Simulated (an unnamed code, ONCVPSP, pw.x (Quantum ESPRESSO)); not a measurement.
From atom to crystal: ONCV potential for magnesium

ONCVPSP 4.0.1.1 (patched build) input, shortened (lines: element, Z, core and valence counts, functional; n l f; lmax; l rc ep ncon nbas qcut; lloc lpopt rc5 dvloc0; l nproj debl; icmod fcfact rcfact), LDA (Perdew-Wang 92), scalar-relativistic:

```
  Mg 12.00    1    3  -001012      upf
    1    0    2.00
    2    0    2.00
    2    1    6.00
    3    0    2.00
    2
    0    1.10    0.00    4    8    8.90
    1    1.20    0.00    4    7   12.20
    2    1.25    0.24    5    9    7.40
    4    5    0.85    0.00
    0    2    3.40
    1    3    1.50
    2    1    3.70
    0    0.00    0.00
```

In the p channel the program set the typed energies aside and used -1.717, 0.250, 1.750 Ha.

Atomic tests: cutoffs needed: 56 Ha and 63 Ha (the cutoffs (Ha) at which the residual kinetic energy of the hardest occupied pseudo-wave falls to 1 and 0.1 mHa per electron); ghost test: no bound ghost flagged; no localised positive-energy state flagged; largest excitation error: -1.4 meV (all-electron minus pseudo) for 2s2 2p6 3s0, out of 4 test configurations.

Crystal test: bcc Mg in pw.x 7.5, no spin, 13³ k-points, Fermi–Dirac smearing 0.01 Ry, cutoffs 150/600 Ry. The reference is all-electron LAPW (unnamed code) with the same functional, mesh and smearing; V0 and B0 come from Birch–Murnaghan fits to the pressures at five volumes. Errors are pseudo minus all-electron; Δ is the rms difference of the E(V) curves that follow from these fits, minima aligned, over ±6 % about the mean V0. Mesh and smearing are coarse, so the numbers serve the comparison and aren't converged zero-temperature values; the lattice is a test structure that the element need not adopt.

```json
{"V (Å³/atom)": "20.498", "P all-electron (GPa)": "2.38", "P pseudo (GPa)": "2.38"}
{"V (Å³/atom)": "21.038", "P all-electron (GPa)": "1.20", "P pseudo (GPa)": "1.20"}
{"V (Å³/atom)": "21.577", "P all-electron (GPa)": "0.17", "P pseudo (GPa)": "0.17"}
{"V (Å³/atom)": "22.116", "P all-electron (GPa)": "-0.75", "P pseudo (GPa)": "-0.74"}
{"V (Å³/atom)": "22.656", "P all-electron (GPa)": "-1.55", "P pseudo (GPa)": "-1.53"}
```

All-electron: a0 = 3.513 Å (V0 = 21.67 Å³/atom), B0 = 38.2 GPa.

Pseudopotential: mean pressure error (GPa): +0.00; a0 (Å): 3.513; a0 error (%): -0.00; B0 error (%): -0.6; Δ (meV/atom): 0.0.

**Question.** At the middle volume, how do free energy and pressure move when the wave cutoff is lowered (ecutrho kept at four times it)?

**Answer.**

| cutoff (Ry) | shift of F (meV/atom) | shift of P (GPa) |
| --- | --- | --- |
| 68 | +12483.3 | -329.73 |
| 90 | +1797.6 | -78.71 |
| 120 | +50.2 | -4.39 |

The run at the middle volume (84 k-points, 8 iterations) took about 2.5 min on one core of a shared host (Neoverse-N1, 64 threads, 124 GiB, load 58).
